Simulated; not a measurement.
The calculation used an electronic-structure code, DFT PBE, scalar-relativistic, plane waves, PAW. Settings: cutoff 420 eV, Γ-centred meshes spaced at most about 0.3 Å⁻¹ (2π included), Gaussian smearing. No spin polarisation in the final relaxations.

Temperature and zero-point effects are left out. All come from trial cells, and lower structures may exist.

**Question.** Order these relaxed structures of HfSn2Se6 by energy, lowest first, with the energy over the lowest of them.
A.

```
CELL_PARAMETERS angstrom
3.34343 1.93033 7.18456
-3.34343 1.93033 7.18456
0.00000 -3.86067 7.18456
ATOMIC_POSITIONS crystal
Hf 0.00000 0.00000 0.00000
Sn 0.33340 0.33340 0.33340
Sn 0.66660 0.66660 0.66660
Se 0.07339 0.74325 0.40414
Se 0.40414 0.07339 0.74325
Se 0.74325 0.40414 0.07339
Se 0.92661 0.25675 0.59586
Se 0.25675 0.59586 0.92661
Se 0.59586 0.92661 0.25675
```

B.

```
CELL_PARAMETERS angstrom
3.83760 0.00000 0.00000
-1.91880 3.32346 0.00000
0.00000 0.00000 21.15223
ATOMIC_POSITIONS crystal
Hf 0.00000 0.00000 0.00000
Sn 0.00000 0.00000 0.33283
Sn 0.00000 0.00000 0.66717
Se 0.33333 0.66667 0.07317
Se 0.33333 0.66667 0.40874
Se 0.33333 0.66667 0.74308
Se 0.66667 0.33333 0.25692
Se 0.66667 0.33333 0.59126
Se 0.66667 0.33333 0.92683
```

**Answer.** B (0 meV/atom), A (60 meV/atom). Forms: B Hf and Sn ordered on cadmium iodide sites, P-3m1; A Hf and Sn ordered on cadmium iodide sites, R-3. Counting Se atoms around Hf and Sn (those within 1.25 times the shortest such distance or 1.15 times the sum of covalent radii): B has Hf 6, Sn 6; A has Hf 6, Sn 6.

No dispersion correction is applied, so the spacing and binding between layers, chains or molecules are poorly described (P-3m1, R-3), and this can change margins and order among such cells. Spin–orbit coupling, which can matter for Hf, is left out. Cells relaxed within their symmetry can be saddle points. Some structure types and database cells were kept out of the candidates from the start, so a known form may be missing.

Run times: of two of the runs behind this (PBE cell relaxation; inputs of 9 atoms), the shorter took 2.1 min of wall time and the longer 8 min, on one thread of Intel Xeon at 2.7 GHz. Launch command: `dft run input.yaml --threads 1 --pin off --max-ram 2560MiB --backend cpu --events-out ev --progress --plain --runs-dir out`. The hosts were shared with other jobs. The program was a development build.
